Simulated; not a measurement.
# Al2InN3: start and end of a relaxation

This trial cell of Al2InN3 was written down by chemical analogy (P3m1, No. 156). Its size is a guess.

POSCAR.start

```
Al In N
1.0
     3.35000    0.00000    0.00000
    -1.67500    2.90119    0.00000
     0.00000    0.00000    8.20000
Al In N
2 1 3
Direct
  0.33333 0.66667 0.00000
  0.66667 0.33333 0.33330
  0.00000 0.00000 0.66670
  0.00000 0.00000 0.91670
  0.33333 0.66667 0.25000
  0.66667 0.33333 0.58330
```

All numbers below come from DFT PBE, scalar-relativistic, plane waves, PAW. Cutoff 420 eV, Gaussian smearing, Γ-centred meshes. Cell and atoms relax first on a coarse mesh, the cell is then made exact in the group found at 0.06 to 0.08 Å, and last on a converged mesh; the steps can't lower the symmetry of their start. No spin polarisation.

POSCAR.end

```
Al In N
1.0
     3.25450    0.00000    0.00000
    -1.62725    2.81848    0.00000
     0.00000    0.00000    8.08284
Al In N
2 1 3
Direct
  0.33333 0.66667 0.01311
  0.66667 0.33333 0.32297
  0.00000 0.00000 0.66971
  0.00000 0.00000 0.94152
  0.33333 0.66667 0.24843
  0.66667 0.33333 0.55427
```

The symmetry stays P3m1 (No. 156). The volume per atom shrinks by 7.0 %, from 13.3 to 12.4 Å³. The shortest distance goes from 2.05 Å (Al–N and In–N) to 1.87 Å (Al–N).

```yaml
Volume_per_atom: 12.36 Å³
Density: 4.72 g/cm³
Energy_over_the_elements: −0.748 eV/atom
Gap_on_the_12×12×4_mesh_of_the_6-atom_cell: 1.10 eV
```

Energies over the elements count from the elements' standard structures at the same level (N₂ as a molecule), with no fitted energy shifts.

The last run used Gaussian smearing of 0.02 eV. Symmetry constrained the relaxation, so the result can be a saddle point. Another cell of the same search, in Cmc2_1, lies 113 meV/atom lower, so this cell isn't the stable form at this level.

Cost: 3 of the runs behind this (PBE cell relaxation; inputs of 6 to 12 atoms) took 14 s to 2.9 min of wall time each, on one thread of Intel Xeon at 2.5 GHz (Skylake/Cascade Lake). Launch command: `dft run input.yaml --threads 1 --pin off --max-ram 2560MiB --backend cpu --events-out ev --progress --plain --runs-dir out`. The hosts were shared with other jobs. The program was a development build.
